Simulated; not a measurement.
# Equation of state of CsCl

```cif
data_structure
_symmetry_space_group_name_H-M 'P 1'
_symmetry_Int_Tables_number 1
_cell_length_a 5.5299
_cell_length_b 5.5299
_cell_length_c 5.5299
_cell_angle_alpha 60.000
_cell_angle_beta 60.000
_cell_angle_gamma 60.000
_cell_volume 119.57
loop_
_atom_site_label
_atom_site_type_symbol
_atom_site_fract_x
_atom_site_fract_y
_atom_site_fract_z
_atom_site_occupancy
Cs1 Cs 0.00000 0.00000 0.00000 1
Cl1 Cl 0.25000 0.25000 0.25000 1
```

The runs use the primitive cell with vectors (0.000, 3.910, 3.910), (3.910, 0.000, 3.910), (3.910, 3.910, 0.000) Å, to which the k mesh refers.

The structure comes from a relaxation in the same program, started in the zincblende type, and has space group F-43m. Whether it is a known phase or the ground state wasn't checked.

No spin–orbit coupling, which matters for the heavy atoms here.

Levels of theory: DFT, PBE, all-electron LAPW, scalar-relativistic; DFT, PBE, PAW with the program's default frozen-core files, scalar-relativistic.

For LAPW: a Γ-centred 10×10×10 k mesh, Fermi–Dirac smearing of 0.03 eV, basis error target 1 meV/atom, no spin polarisation. PAW takes a cutoff of 420 eV at this cell. The runs share mesh, smearing and spin set-up. Plane-wave (PAW) pressures include the program's estimate of the Pulay term.

The cell above is scaled evenly, with fractional coordinates and shape held.

**Question.** Estimate the equilibrium volume and bulk modulus that full-potential LAPW gives for this fixed shape.

**Answer.** V0 = 59.84 Å³/atom, B0 = 8 GPa, B0′ = 4.8, from a third-order Birch–Murnaghan fit to these pressures:
| V/V(cell) | V (Å³/atom) | P, LAPW (GPa) | P, PAW (GPa) | gap on the k mesh, LAPW (eV) | free energy over the lowest listed, PAW (meV/atom) |
| --- | --- | --- | --- | --- | --- |
| 0.9600 | 57.396 | 0.38 | 0.38 | 4.38 | 2.8 |
| 0.9800 | 58.592 | 0.18 | 0.18 | 4.36 | 0.7 |
| 1.0000 | 59.787 | 0.01 | 0.01 | 4.33 | 0.0 |
| 1.0200 | 60.983 | -0.15 | -0.15 | 4.30 | 0.6 |
| 1.0400 | 62.179 | -0.29 | -0.29 | 4.27 | 2.2 |

PAW's V0 lies -0.01 % from the all-electron value and its B0 0.0 %. Symmetry fixes shape and coordinates here, so this is the relaxed modulus.

Timing: 9 timed runs behind this (inputs of 2 atoms) needed 6.9 to 28 s of wall time each (median 14 s), on one thread of Arm Neoverse V2. Launch command: `dft run input.yaml --threads 1 --pin off --max-ram 2048MiB --backend cpu --events-out ev --progress --plain --runs-dir out`. The hosts were shared, and the program was a development build.
